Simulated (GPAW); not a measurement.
# TiS (P-6m2) in GPAW: further runs, part 4 of 4

GPAW 26.7.0. The steps go on from the part before.

## (6) Single point from a typed occupation, PBEsol+U, collinear spin, ferromagnetic start

run.py reads:

```python
import numpy as np
from ase import Atoms
from ase.units import Ha
from gpaw import PW, setup_paths
from gpaw.dft import DFT
from gpaw.hubbard import aoom

setup_paths.insert(0, '.')

atoms = Atoms(['Ti', 'S'],
              cell=[[3.60865777, 0.0, 0.0],
                    [-1.80432888, 3.1251893, 0.0],
                    [0.0, 0.0, 3.52187119]],
              scaled_positions=[[0.0, 0.0, 0.0],
                                [0.6666666667, 0.3333333333, 0.5]],
              pbc=True)
atoms.set_initial_magnetic_moments([2.0, 0.0])

def hold(setup, l, U, n_smm):
    """Build the Hubbard potential of this atom from a typed occupation matrix."""
    free = setup.hubbard_u.calculate

    def calculate(setup, D_sii):
        energy, dH_sii = free(setup, D_sii)
        m = 2 * l + 1
        first = np.cumsum([0] + [2 * x + 1 for x in setup.l_j])
        blocks = [slice(first[j], first[j] + m) for j, x in enumerate(setup.l_j) if x == l]
        for s, n_mm in enumerate(n_smm):
            _, V_ii = aoom(D_sii[s], l, setup.l_j, setup.n_j, setup.N0_q)
            for i1 in blocks:
                for i2 in blocks:
                    V_ii[i1, i2] *= U / Ha / 2 * (np.eye(m) - 2 * np.array(n_mm))
            dH_sii[s] = V_ii
        return energy, dH_sii

    setup.hubbard_u.calculate = calculate
    return free

# occupation matrices [spin][m][m'] in real spherical harmonics, m = -l ... l
start = {
    0: [[[0.0958, 0.1551, 0.1477, 0.105, 0.1725],
         [0.1551, 0.2748, 0.109, 0.2291, 0.333],
         [0.1477, 0.109, 0.9357, -0.1603, -0.0274],
         [0.105, 0.2291, -0.1603, 0.2616, 0.3224],
         [0.1725, 0.333, -0.0274, 0.3224, 0.432]],
        [[0.0, 0.0, 0.0, 0.0, 0.0],
         [0.0, 0.0, 0.0, 0.0, 0.0],
         [0.0, 0.0, 0.0, 0.0, 0.0],
         [0.0, 0.0, 0.0, 0.0, 0.0],
         [0.0, 0.0, 0.0, 0.0, 0.0]]],
}

dft = DFT(atoms,
          mode=PW(600),
          xc='PBEsol',
          kpts={'size': (6, 6, 5), 'gamma': True},
          occupations={'name': 'methfessel-paxton', 'order': 0, 'width': 0.05},
          setups={0: ':d,4.0'},
          nbands=21,
          convergence={'density': 1e-05, 'energy': 1e-05},
          maxiter=120,
          symmetry={'point_group': False},
          converge=False,
          txt='gpaw.txt')
free = {a: hold(dft.setups[a], l, 4, start[a]) for a, l in {0: 2}.items()}
dft.converge(steps=9)
for a, calculate in free.items():
    dft.setups[a].hubbard_u.calculate = calculate
dft.converge()
print(f'Energy: {dft.calculate_energy():.6f} eV')
print('Forces (eV/A):')
print(dft.calculate_forces().round(4))
print('Stress (eV/A^3):', dft.calculate_stress().round(6))
print('Moments:', dft.magmoms()[1][:, 2].round(3))
dft.write_converged()
dft.write_gpw_file('gs.gpw')
for a, l in {0: 2}.items():
    setup = dft.setups[a]
    for s, D_ii in enumerate(dft.density.D_asii[a]):
        n_mm = aoom(D_ii, l, setup.l_j, setup.n_j, setup.N0_q)[0]
        print(f'atom {a} spin {s} trace {n_mm.trace():.4f} eigenvalues', *np.linalg.eigvalsh(n_mm).round(3))
        np.savetxt(f'occupation-{a}-{s}.dat', n_mm, fmt='%8.4f')
```

Potentials or basis: PAW data sets generated in the run's folder for this functional, pw.

On the command line:

```
gpaw-setup -f PBEsol S Ti
OMP_NUM_THREADS=1 python run.py
```

gpaw.txt:

```text
Diagonalizing LCAO Hamiltonian
Converting LCAO to pw mode

            S

       Ti

Atoms  # Å, Bohr magnetons
|   | symbol |        x |        y |        z |    initial magnetic moments |
|---|--------|----------|----------|----------|-----------------------------|
| 0 |     Ti | 0.000000 | 0.000000 | 0.000000 | ( 0.0000,  0.0000,  2.0000) |
| 1 |      S | 1.804329 | 1.041730 | 1.760936 | ( 0.0000,  0.0000,  0.0000) |

Unit cell  # Å
| periodic |         x |        y |        z |  lengths |     angles |
|----------|-----------|----------|----------|----------|------------|
|      yes |  3.608658 | 0.000000 | 0.000000 | 3.608658 |  90.000000 |
|      yes | -1.804329 | 3.125189 | 0.000000 | 3.608658 |  90.000000 |
|      yes |  0.000000 | 0.000000 | 3.521871 | 3.521871 | 120.000000 |

Number of symmetries: 1
Symmetry operations  # r_c * U_cc + t_c -> r_c
|   | kind |            matrix            |
|---|------|------------------------------|
| 0 |  E   |  1, 0, 0,  0, 1, 0,  0, 0, 1 |

BZ-sampling:
  Number of BZ points: 180
  Number of IBZ points: 92

  Monkhorst-Pack size: [6, 6, 5]
  Monkhorst-Pack shift: [0.08333333333333333, 0.08333333333333333, 0.0]

K-points  # in reciprocal-cell coordinates
|     |                                coordinates |     weight |
|-----|--------------------------------------------|------------|
|   0 | (  0.00000000,   0.00000000,   0.00000000) | 0.00555556 |
|   1 | (  0.00000000,   0.00000000,   0.20000000) | 0.01111111 |
|   2 | (  0.00000000,   0.00000000,   0.40000000) | 0.01111111 |
|   3 | (  0.00000000,   0.16666667,  -0.40000000) | 0.01111111 |
|   4 | (  0.00000000,   0.16666667,  -0.20000000) | 0.01111111 |
|   5 | (  0.00000000,   0.16666667,   0.00000000) | 0.01111111 |
|   6 | (  0.00000000,   0.16666667,   0.20000000) | 0.01111111 |
|   7 | (  0.00000000,   0.16666667,   0.40000000) | 0.01111111 |
|   8 | (  0.00000000,   0.33333333,  -0.40000000) | 0.01111111 |
|   9 | (  0.00000000,   0.33333333,  -0.20000000) | 0.01111111 |
| ... |                                            |            |
|  91 | (  0.50000000,   0.50000000,   0.40000000) | 0.01111111 |

Plane wave coefficients: 1347
Cutoff: 600.0 eV

Spin-components: 2 (collinear spins)
Bands:           21
Projectors:      11
Spin-degeneracy: 1
Datatype:        complex128

Density:
  Valence electrons: 18.0
  Components: 2
  Grid points: [21 21 20]
  Charge: 0.0  # |e|

Potential:
  Grid points: [21 21 20]

species:
  Ti:
    name:    Titanium
    Z:       22.0
    valence: 12
    core:    10
    charge:  0.0  # [|e|]
    Hubbard: {U: 4.0,  # eV
              l: 2,
              scale: True}
    compensation charges:
      type: gauss
      rc: 0.38  # [Å]
      lmax: 2
    cutoffs:
      filter: 2.23  # [Å]
      core: 1.02  # [Å]
    projectors
    | kind |    occ | energy [eV] | rcut [Å] |
    |------|--------|-------------|----------|
    |   3s |  2.000 |     -62.441 |    1.270 |
    |   4s |  2.000 |      -4.477 |    1.270 |
    |   3p |  6.000 |     -38.776 |    1.058 |
    |   4p |  0.000 |      -1.449 |    1.058 |
    |   3d |  2.000 |      -4.275 |    1.058 |
    |    d |        |      22.937 |    1.058 |

    Using partial waves for Ti as LCAO basis

  S:
    name:    Sulfur
    Z:       16.0
    valence: 6
    core:    10
    charge:  0.0  # [|e|]
    compensation charges:
      type: gauss
      rc: 0.24  # [Å]
      lmax: 2
    cutoffs:
      filter: 1.77  # [Å]
      core: 1.66  # [Å]
    projectors
    | kind |    occ | energy [eV] | rcut [Å] |
    |------|--------|-------------|----------|
    |   3s |  2.000 |     -17.192 |    0.974 |
    |   3p |  4.000 |      -6.978 |    0.979 |
    |    s |        |      10.020 |    0.974 |
    |    p |        |      20.234 |    0.979 |
    |    d |        |       0.000 |    0.900 |

    Using partial waves for S as LCAO basis

Reference energy: -34037.946978  # eV

eigensolver:
  PPCG
  Converge bands: occupied
  niter=2

density mixing:
  MSR1-Mixer
  Pratt-step length: 0.05
  Maximum mixing coefficient: 0.75
  Old densities: 10
  SVD Regularization: 0.005
  Good broyden scale: 1.0
  Trust region scale: 1.0
  Backstep threshold: 4.0
  History deletion threshold: 6.0
  Fourier metric: weight=20.0, sigma=0.015

occupation numbers:
  Methfessel-Paxton:
    width: 0.0500  # eV
    order: 0

poisson solver:
  ecut: 4800.0  # eV

xc functional:
  name: PBEsol with 2 nearest neighbor stencil

convergence criteria:
- Maximum integral of absolute [dens]ity change: 1e-05 electrons / valence electron
- Maximum [total energy] change in last 3 cyles: 1e-05 eV / valence electron
- Maximum integral of absolute [eigenst]ate change: 4e-08 eV^2 / valence electron
maximum number of iterations: 120

SCF iterations
|iter     | |      energy | eigst |  dens |  magmom |
|---------|-|-------------|-------|-------|---------|
|iter:   1| |  -10.599360 | +0.05 |       |  +2.0030|
|iter:   2| |  -13.628365 | -1.28 | -1.07 |  +1.9892|
|iter:   3| |  -13.425030 | -3.42 | -0.96 |  +1.9897|
|iter:   4| |  -12.297705 | -2.19 | -0.99 |  +1.9927|
|iter:   5| |  -11.700122 | -2.33 | -1.18 |  +1.9931|
|iter:   6| |  -11.547790 | -3.35 | -1.41 |  +1.9889|
|iter:   7| |  -11.380093 | -2.89 | -1.55 |  +1.9842|
|iter:   8| |  -11.369778 | -4.24 | -2.10 |  +1.9865|
convergence criteria:
- Maximum integral of absolute [dens]ity change: 1e-05 electrons / valence electron
- Maximum [total energy] change in last 3 cyles: 1e-05 eV / valence electron
- Maximum integral of absolute [eigenst]ate change: 4e-08 eV^2 / valence electron
maximum number of iterations: 120

SCF iterations
|iter     | |      energy | eigst |  dens |  magmom |
|---------|-|-------------|-------|-------|---------|
|iter:   1| |  -11.365860 | -6.40 |       |  +1.9940|
|iter:   2| |  -11.399511 | -3.95 | -2.66 |  +1.9943|
|iter:   3| |  -11.400147 | -6.05 | -2.03 |  +1.9942|
|iter:   4| |  -11.433613 | -3.51 | -2.04 |  +1.9927|
|iter:   5| |  -11.403442 | -3.60 | -2.09 |  +1.9940|
|iter:   6| |  -11.386893 | -3.94 | -2.05 |  +1.9983|
|iter:   7| |  -11.385846 | -5.82 | -2.01 |  +1.9984|
|iter:   8| |  -11.395178 | -4.70 | -2.01 |  +1.9972|
|iter:   9| |  -11.406619 | -4.46 | -2.03 |  +1.9960|
|iter:  10| |  -11.424019 | -4.18 | -2.06 |  +1.9955|
|iter:  11| |  -11.450688 | -3.88 | -2.09 |  +1.9958|
|iter:  12| |  -11.483591 | -3.73 | -2.12 |  +1.9972|
|iter:  13| |  -11.543893 | -3.07 | -2.16 |  +1.9997|
|iter:  14| |  -11.577413 | -3.38 | -2.19 |  +2.0010|
|iter:  15| |  -11.613790 | -3.13 | -2.29 |  +2.0003|
|iter:  16| |  -11.636984 | -3.30 | -2.35 |  +1.9981|
|iter:  17| |  -11.649538 | -3.16 | -2.50 |  +1.9987|
|iter:  18| |  -11.655210 | -3.81 | -2.45 |  +1.9992|
|iter:  19| |  -11.661046 | -3.48 | -2.74 |  +2.0004|
|iter:  20| |  -11.664670 | -3.76 | -2.82 |  +2.0009|
|iter:  21| |  -11.663313 | -3.92 | -3.00 |  +2.0001|
|iter:  22| |  -11.665714 | -3.96 | -2.80 |  +2.0001|
|iter:  23| |  -11.665712 | -4.62 | -3.28 |  +2.0000|
|iter:  24| |  -11.665843c| -5.06 | -3.12 |  +2.0000|
|iter:  25| |  -11.665856c| -5.08 | -3.79 |  +2.0000|
|iter:  26| |  -11.665889c| -6.26 | -3.54 |  +2.0000|
|iter:  27| |  -11.665891c| -6.65 | -4.27 |  +2.0000|
|iter:  28| |  -11.665892c| -7.39 | -4.21 |  +2.0000|
|iter:  29| |  -11.665893c| -7.06 | -4.55 |  +2.0000|
|iter:  30| |  -11.665894c| -7.93c| -4.72 |  +2.0000|
|iter:  31| |  -11.665894c| -7.72c| -5.02c|  +2.0000|
SCF steps: 31
Energy contributions relative to reference atoms: (reference = -34037.946978)

Energy contributions:
  Kinetic:          14.487763
  Coulomb:         -11.801238
  Zero:             -0.140380
  External:          0.000000
  Xc:              -14.212038
  Entropy:          -0.000000
  Spinorbit:         0.000000
  ----------------------------
  Free energy:     -11.665894
  Extrapolated:    -11.665894

Forces  # eV/Ang
|        x |        y |        z |
|----------|----------|----------|
|  0.12364 | -0.13690 |  0.00003 |  # Ti   0
| -0.12355 |  0.13696 | -0.00009 |  # S    1

Stress tensor  # eV/Ang^3
|         x |         y |         z |
|-----------|-----------|-----------|
|  0.013269 | -0.001912 | -0.000005 |
| -0.001912 |  0.010724 | -0.000002 |
| -0.000005 | -0.000002 |  0.061297 |

Total magnetic moment: (0.000000, 0.000000, 2.000000)

Local magnetic moments
|        x |        y |         z |
|----------|----------|-----------|
| 0.000000 | 0.000000 |  1.516111 |  # Ti   0
| 0.000000 | 0.000000 | -0.017741 |  # S    1

Fermi level: 7.321
Eigenvalues  # (at kpt = [0.000, 0.000, 0.000])
| band index |      eig [eV] | occ [0-1] |      eig [eV] | occ [0-1] |
|------------|---------------|-----------|---------------|-----------|
|          0 |       -50.153 |     1.000 |       -48.531 |     1.000 |
|          1 |       -26.612 |     1.000 |       -25.048 |     1.000 |
|          2 |       -26.553 |     1.000 |       -24.894 |     1.000 |
|          3 |       -26.485 |     1.000 |       -24.853 |     1.000 |
|          4 |        -6.993 |     1.000 |        -6.908 |     1.000 |
|          5 |         3.484 |     1.000 |         4.652 |     1.000 |
[... 9 lines left out ...]
|         15 |        14.367 |     0.000 |        15.219 |     0.000 |
|         16 |        14.754 |     0.000 |        15.286 |     0.000 |
|        ... |               |           |               |           |
|         20 |        20.136 |     0.000 |        21.577 |     0.000 |

Gap: 0.280 eV
Transition (v -> c):
  (s=0, k=0, n=9, [0.00, 0.00, 0.00]) -> (s=0, k=91, n=10, [0.50, 0.50, 0.40])
Direct/indirect transitions are different
Direct gap: 0.577 eV
Transition at: (s=0->1, k=0, n=9, [0.00, 0.00, 0.00])
Writing to gs.gpw (mode='')

  __  _  _
 | _ |_)|_||  |
 |__||  | ||/\| - 26.7.0

Input parameters:
  mode=PW(ecut=600.0),
  convergence={'density': 1e-05, 'energy': 1e-05},
  kpts=MonkhorstPack(size=(6, 6, 5), gamma=True),
  maxiter=120,
  nbands=21,
  occupations=Occupations(name='methfessel-paxton', order=0, width=0.05),
  setups={0: ':d,4.0'},
  symmetry=Symmetry(point_group=False),
  xc=XC(name='PBEsol')
# Writing to gs.gpw (mode='')
```

Run time: 6.3 min. Hardware: 1 thread of Intel Xeon Platinum 8259CL at 2.50GHz (Skylake/Cascade Lake), shared host; peak memory 0.26 GiB.

Results:

* Free energy: -11.6659 eV
* Pressure: -4.6 GPa
* Largest force: 0.184 eV/Å
* Band gap on the k mesh: 0.28 eV, indirect (least direct gap 0.58 eV)
* Net moment: 2.00 μB per cell
* Site moments: Ti +1.52; S -0.02 μB

Forces on the atoms (eV/Å):
```
Ti   0.124 -0.137  0.000
S   -0.124  0.137  0.000
```

Eigenvalues of the final occupation matrices:
| site | spin | trace | eigenvalues |
| --- | --- | --- | --- |
| atom 1  | 1 | 2.17 | 0.04 0.06 0.06 0.99 1.01 |
| atom 1  | 2 | 0.13 | 0.01 0.02 0.02 0.04 0.04 |

Caveat: the occupation matrix was held by a function in the script for the first cycles and then freed; the end state hangs on it; an odd mesh through Γ misses points on the zone boundary, where band edges often lie.

## (7) Overview

```tsv
start of the occupation matrix	cycles with the matrix held	gap on the mesh (eV)	pressure (GPa)	moment (μB)	largest force (eV/Å)
random	8	0.24	-4.6	2.00	0.19
random	12	0.28	-4.6	2.00	0.18
z2_x2y2_first	15	0.48	-4.6	2.00	0.18
random	9	0.28	-4.6	2.00	0.18
```

Alike in all rows: task single point from a typed occupation; level PBEsol+U; potentials or basis PAW data sets generated in the run's folder for this functional, pw; spin collinear, ferromagnetic start; Ti d U = 4 eV; cell as given; k mesh 6 × 6 × 5; cutoff (eV) 600; smearing gaussian 0.05 eV.

On the cell as given the gap runs from 0.24 eV (PBEsol+U) to 0.48 eV (PBEsol+U).

Caveats: the occupation matrix was held by a function in the script for the first cycles and then freed; the end state hangs on it; an odd mesh through Γ misses points on the zone boundary, where band edges often lie.

Total energies depend on the potentials used, so only differences within one code and one set of settings carry meaning.
